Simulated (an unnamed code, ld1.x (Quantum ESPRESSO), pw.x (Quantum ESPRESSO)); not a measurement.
## From atom to crystal: RRKJ potential for scandium (Sc)

scandium, norm-conserving RRKJ (Kleinman–Bylander form), made with ld1.x (Quantum ESPRESSO) 7.5 (PBE, scalar-relativistic). Core [Ar], reference 3d1 4s0 4p0 (charge +2). Waves: 4p (bound, empty): rc 3.50 bohr; 3d (bound): rc 1.45 bohr; 4s (bound, empty): rc 2.30 bohr. Local part: the s channel. Core correction: a·sin(br)/r model core, default radius (core density twice the valence density).

Atomic tests: cutoffs needed: 60 Ry and 70 Ry (the cutoffs (Ry, on a coarse ladder) from which the occupation-weighted sum of valence levels, in a spherical-Bessel basis at the reference potential, stays within 10 and 1 mRy of its value at 400 Ry); ghost test: no extra level below or beside the all-electron valence levels (p, d, s, f tested) (spherical-Bessel basis up to 400 Ry, 20 bohr box); largest excitation error: -185 meV (all-electron minus pseudo) for 3d2 4s0 4p0, out of 7 test configurations.

Crystal test: bcc Sc in pw.x 7.5, no spin, 13³ k-points, Fermi–Dirac smearing 0.01 Ry, cutoffs 85/340 Ry. The reference is all-electron LAPW (unnamed code) with the same functional, mesh and smearing; V0 and B0 come from Birch–Murnaghan fits to the pressures at five volumes. Errors are pseudo minus all-electron; Δ is the rms difference of the E(V) curves that follow from these fits, minima aligned, over ±6 % about the mean V0. Mesh and smearing are coarse, so the numbers serve the comparison and aren't converged zero-temperature values; the lattice is a test structure that the element need not adopt.

```json
{"V (Å³/atom)": "23.762", "P all-electron (GPa)": "2.92", "P pseudo (GPa)": "2.28"}
{"V (Å³/atom)": "24.388", "P all-electron (GPa)": "1.38", "P pseudo (GPa)": "0.67"}
{"V (Å³/atom)": "25.013", "P all-electron (GPa)": "0.01", "P pseudo (GPa)": "-0.77"}
{"V (Å³/atom)": "25.638", "P all-electron (GPa)": "-1.23", "P pseudo (GPa)": "-2.05"}
{"V (Å³/atom)": "26.264", "P all-electron (GPa)": "-2.35", "P pseudo (GPa)": "-3.20"}
```

All-electron: a0 = 3.685 Å (V0 = 25.02 Å³/atom), B0 = 52.2 GPa.

Pseudopotential: mean pressure error (GPa): -0.76; a0 (Å): 3.668; a0 error (%): -0.46; B0 error (%): +9.3; Δ (meV/atom): 4.1. The largest radius (3.50 bohr) exceeds half the bond length (3.01 bohr), so the spheres overlap, which is one possible source of error among others.

Question: At the middle volume, how do free energy and pressure move when the wave cutoff is lowered (ecutrho kept at four times it)?

Answer:

```json
{"cutoff (Ry)": "38", "shift of F (meV/atom)": "+1818.7", "shift of P (GPa)": "-20.85"}
{"cutoff (Ry)": "51", "shift of F (meV/atom)": "+431.8", "shift of P (GPa)": "-11.71"}
{"cutoff (Ry)": "68", "shift of F (meV/atom)": "+21.3", "shift of P (GPa)": "-1.40"}
```

The run at the middle volume (84 k-points, 17 iterations) took about 22 s on one core of a shared host (Intel(R) Xeon(R) Platinum 8488C, 192 threads, 1488 GiB, load 121).
